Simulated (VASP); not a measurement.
# InP: G0W0 on PBE, by tags set

InP, F-43m (no. 216), 2 atoms in the cell. PBE, GW; PAW potentials In_d_GW, P_GW (PBE set).

| Tags set | Quasiparticle gap on the mesh (eV) | Gap of the starting point on the mesh (eV) | Quasiparticle gap at the zone centre (eV) | Starting gap at the zone centre (eV) | Correction of the gap between the band edges on the mesh (eV) |
|---|---|---|---|---|---|
| defaults | 1.21 | 0.67 | 1.21 | 0.67 | 0.54 |
| LSPECTRALGW=True | 1.09 | 0.67 | 1.09 | 0.67 | 0.42 |
| LSPECTRAL=False | 1.17 | 0.67 | 1.17 | 0.67 | 0.50 |
| CSHIFT=0.05 | 1.19 | 0.67 | 1.19 | 0.67 | 0.52 |
| CSHIFT=0.2 | 1.19 | 0.67 | 1.19 | 0.67 | 0.52 |
| CSHIFT=0.5 | 1.23 | 0.67 | 1.23 | 0.67 | 0.56 |
| OMEGATL=200 | 1.20 | 0.67 | 1.20 | 0.67 | 0.53 |
| OMEGATL=600 | 1.20 | 0.67 | 1.20 | 0.67 | 0.53 |
| OMEGAMAX=8 | 1.19 | 0.67 | 1.19 | 0.67 | 0.52 |

Limits: spin-orbit coupling is left out, which changes the gap somewhat with In; the gaps are those between levels on the mesh, so a band edge that lies off it isn't seen; an odd mesh misses the points of the zone boundary, where band edges often lie.

## Input of the first row

INCAR.step1:
```
PREC = Accurate
ENCUT = 350
ISMEAR = 0
SIGMA = 0.05
LASPH = T
LREAL = F
GGA = PE
ALGO = Normal
EDIFF = 1E-8
NELM = 150
LWAVE = T
LCHARG = F
KPAR = 4
```

INCAR.step2, as INCAR.step1 but for:
```
- ALGO = Normal
- NELM = 150
+ ALGO = Exact
+ NELM = 1
+ ISTART = 1
+ NBANDS = 240
+ LOPTICS = T
```

INCAR.step3:
```
PREC = Accurate
ENCUT = 350
ISMEAR = 0
SIGMA = 0.05
LASPH = T
LREAL = F
GGA = PE
ALGO = EVGW0
NBANDS = 240
NBANDSGW = 13
ENCUTGW = 160
NOMEGA = 48
PRECFOCK = Fast
ISTART = 1
LWAVE = F
LCHARG = F
NELMGW = 1
KPAR = 4
```

KPOINTS:
```
k-points
0
Gamma
  3 3 3
```

POSCAR:
```
InP
1.0
    0.0000000000      2.9305000000      2.9305000000
    2.9305000000      0.0000000000      2.9305000000
    2.9305000000      2.9305000000      0.0000000000
In P
1 1
Direct
    0.0000000000      0.0000000000      0.0000000000
    0.7500000000      0.7500000000      0.7500000000
```

Commands (each step's output is kept before the next begins):
```
cat potpaw_PBE.64/In_d_GW/POTCAR potpaw_PBE.64/P_GW/POTCAR > POTCAR
cp INCAR.step1 INCAR
mpirun -np 4 vasp_std > vasp.out
cp INCAR.step2 INCAR
mpirun -np 4 vasp_std > vasp.out
cp INCAR.step3 INCAR
mpirun -np 4 vasp_std > vasp.out
```

Changes of the last row against the first:
```
(step 3)
+ OMEGAMAX = 8
```

VASP 6.6.1 took 18 s on 4 cores (Intel Xeon 6975P-C (Granite Rapids)), a shared host.
